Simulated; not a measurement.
Method: DFT PBE, scalar-relativistic, plane waves, PAW. All cells share a 420 eV cutoff and Γ-centred k meshes spaced about 0.3 Å⁻¹ or finer (0.25 for metals, 2π included). No spin polarisation.

All energies are static (0 K, no zero-point motion).

Compare these two cells of Ta5Si, each relaxed at this level.

A.

```
CELL_PARAMETERS angstrom
4.63917 0.00000 0.00000
-2.31958 4.01764 0.00000
0.00000 0.00000 5.60015
ATOMIC_POSITIONS crystal
Ta 0.00000 0.00000 0.50000
Ta 0.66667 0.33333 0.67530
Ta 0.66667 0.33333 0.17396
Ta 0.33333 0.66667 0.32470
Ta 0.33333 0.66667 0.82604
Si 0.00000 0.00000 0.00000
```

B.

```
CELL_PARAMETERS angstrom
-3.18717 3.18717 2.63465
3.18717 -3.18717 2.63465
3.18717 3.18717 -2.63465
ATOMIC_POSITIONS crystal
Ta 0.50000 0.50000 0.00000
Ta 0.91070 0.41070 0.82140
Ta 0.41070 0.58930 0.50000
Ta 0.58930 0.08930 0.17860
Ta 0.08930 0.91070 0.50000
Si 0.00000 0.00000 0.00000
```

Question: Which is lower in energy, and by how much?

Answer: A is lower, by 41 meV/atom. A has Ta and Si ordered on bcc sites, space group P-3m1 (No. 164), 17.4 Å³/atom and no gap on its mesh; B has space group I422 (No. 97), 17.8 Å³/atom and no gap. Counting Ta atoms around Si (those within 1.25 times the shortest such distance or 1.15 times the sum of covalent radii; a plus sign parts nearer from farther groups), A has Si 8+6 and B has Si 10. Both come from trial cells of a structure search, whose lowest cell (P4/mmm, 17.4 Å³/atom) lies 132 meV/atom below the lower of the two.

These runs have no spin–orbit coupling, which can matter for Ta. Cells relaxed within their symmetry can be saddle points. Some types were kept out of the candidates beforehand, so the set may lack a known form.

The preference for A probably reflects how well each cell accommodates tantalum rather than silicon. A keeps the bcc framework that a group 5 metal favours through its partly filled d band, with silicon as an ordered substituent surrounded only by Ta in both near shells.

B resembles the Al2Cu-type structure of Ta2Si with every second silicon on the axial chains replaced by tantalum. Silicon keeps a compact, capped antiprismatic cage there, which should suit Si p–Ta d bonding, but the substituted Ta sits in an equally tight cage, with Ta–Ta contacts shorter than in the bulk metal. This suggests that local compression offsets the gain in Ta–Si bonding, even though B has the larger volume per atom.

The 41 meV/atom ranks only these two arrangements: A itself lies 132 meV/atom above the best cell found, so neither is the ground state. Whether any Ta5Si ordering survives decomposition into tantalum and a silicon-richer silicide remains untested.

Run times: 3 of the runs behind this (PBE cell relaxation; inputs of 6 atoms) took 64 to 79 s of wall time each, on one thread of Intel Xeon Platinum 8488C (Sapphire Rapids). Launch command: `dft run input.yaml --threads 1 --pin off --max-ram 2560MiB --backend cpu --events-out ev --progress --plain --runs-dir out`. The hosts were shared with other jobs. The program was a development build.
